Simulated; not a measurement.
**ThSb (PtS-type structure)**

Level of theory: DFT, PBE, scalar-relativistic, no spin polarisation; plane waves to 420 eV with PAW datasets, 8×8×4 k-mesh, Gaussian smearing of 0.05 eV. The datasets are the program's generated set soft_2.

```
Th Sb
1.0
     4.36625    0.00000    0.00000
     0.00000    4.36625    0.00000
     0.00000    0.00000    8.79082
Th Sb
2 2
Direct
  0.00000 0.50000 0.00000
  0.50000 0.00000 0.50000
  0.00000 0.00000 0.25000
  0.00000 0.00000 0.75000
```

This is a trial structure; measured cells of the compound in the Crystallography Open Database are in space group Fm-3m (rock salt).

The cell is relaxed to zero pressure at this level.

The cell has space group P4_2/mmc (read at 0.01 Å). In it the stress is 0.00, 0.00, -0.04, 0.00, 0.00, 0.00 GPa and the largest force component 0.000 eV/Å. Each change below starts from this cell, without further relaxation. Stress is in GPa, positive in compression, in the order xx, yy, zz, yz, xz, xy; energies are counted from the cell above and are free energies with the smearing's entropy, which match forces and stress in a metal.

Task: What happens when atom 4 (Sb) is moved by 0.02 Å along x?

Result: The energy changes by 0.6 meV per cell, and the force on it along the shift is -0.061 eV/Å (−F/u = 3.04 eV/Å²). Stress: 0.00, 0.00, -0.04, 0.00, -0.18, 0.00.
```
atom  Fx (eV/Å)     Fy      Fz
 Th1     -0.008  0.000   0.000
 Th2      0.059  0.000  -0.002
 Sb3      0.010  0.000   0.000
 Sb4     -0.061  0.000   0.003
```

Task: What happens when atom 3 (Sb) is moved by 0.08 Å along y?

Result: The energy changes by 9.8 meV per cell, and the force on it along the shift is -0.244 eV/Å (−F/u = 3.05 eV/Å²). Stress: -0.01, 0.03, 0.03, -0.71, 0.00, 0.00.
```tsv
atom	Fx (eV/Å)	Fy	Fz
Th1	0.000	0.235	-0.038
Th2	0.000	-0.031	-0.003
Sb3	0.000	-0.244	0.043
Sb4	0.000	0.040	-0.003
```
In a harmonic crystal the energy would rise by −½F·u = ½ × 3.05 × 0.08² eV = 9.8 meV, which matches.

Task: What stress follows from an engineering strain of 3 % in xy, atoms carried along?

Result: -0.02, -0.02, -0.03, 0.00, 0.00, 0.15 GPa; the energy changes by -2.4 meV per cell.
The stress changes with the wrong sign for a stable crystal (a clamped-atom constant of about -5.0 GPa), so the cell is unstable against this strain on this mesh; in a metal a finer mesh can change the sign.

Task: What stress follows from an engineering strain of -1 % in zz, atoms carried along?

Result: 0.48, 0.48, 0.99, 0.00, 0.00, 0.00 GPa; the energy changes by 4.9 meV per cell.
The change of the stress over the strain gives a clamped-atom stiffness of about 103 GPa for this component, a secant value that lies under the elastic constant in tension and over it in compression, by several per cent for each per cent of strain.
In a harmonic crystal the energy would rise by V(½Cε² − σ₀ε), with σ₀ the stress of the unstrained cell, = 4.9 meV, which matches.

Task: All atoms and the cell are disturbed at random:
```
CELL_PARAMETERS angstrom
4.43080 -0.03100 0.03597
-0.03100 4.36927 -0.02239
0.07242 -0.04507 8.82459
ATOMIC_POSITIONS crystal
Th 0.99266 0.51419 0.00443
Th 0.49545 0.06004 0.48076
Sb 0.99880 0.95363 0.26733
Sb 0.01309 0.97214 0.74748
```
Give the energy change, the stress and the forces.

Result: 290.8 meV per cell; stress 0.96, -1.64, -0.23, 1.34, -0.63, 0.02 GPa.
| atom | Fx (eV/Å) | Fy | Fz |
| --- | --- | --- | --- |
| Th1 | -0.012 | -0.910 | -0.292 |
| Th2 | 0.052 | 0.547 | 1.711 |
| Sb3 | 0.138 | 0.146 | -1.195 |
| Sb4 | -0.178 | 0.217 | -0.225 |

Task: All atoms and the cell are disturbed at random:
```xyz
4
Lattice="4.3447 -0.0032 -0.0538 -0.0032 4.4105 0.0184 -0.1083 0.0371 8.6564" Properties=species:S:1:pos:R:3 pbc="T T T"
Th   -0.0692    2.2651   -0.0596
Th    2.0822   -0.0170    4.2833
Sb   -0.0211    0.0942    2.1394
Sb    0.0163   -0.0830    6.6038
```
Give the energy change, the stress and the forces.

Result: 229.2 meV per cell; stress -0.24, 2.20, 2.24, -2.99, -0.04, 0.19 GPa.
| atom | Fx (eV/Å) | Fy | Fz |
| --- | --- | --- | --- |
| Th1 | -0.227 | -0.988 | 1.234 |
| Th2 | 0.508 | -0.038 | 0.375 |
| Sb3 | -0.318 | -0.202 | -0.058 |
| Sb4 | 0.038 | 1.228 | -1.551 |

 Spin–orbit coupling, which matters for such heavy elements, is left out. A displaced or strained copy of the relaxed cell lay 0.6 meV/atom lower, so on this mesh the structure isn't a minimum; in a metal a finer mesh can change so small a difference.

Time and hardware: 7 timed runs behind this (PBE single point; inputs of 4 atoms) took 10 to 72 s of wall time each (median 32 s), on 2 threads (processor not recorded). The program was a development build.
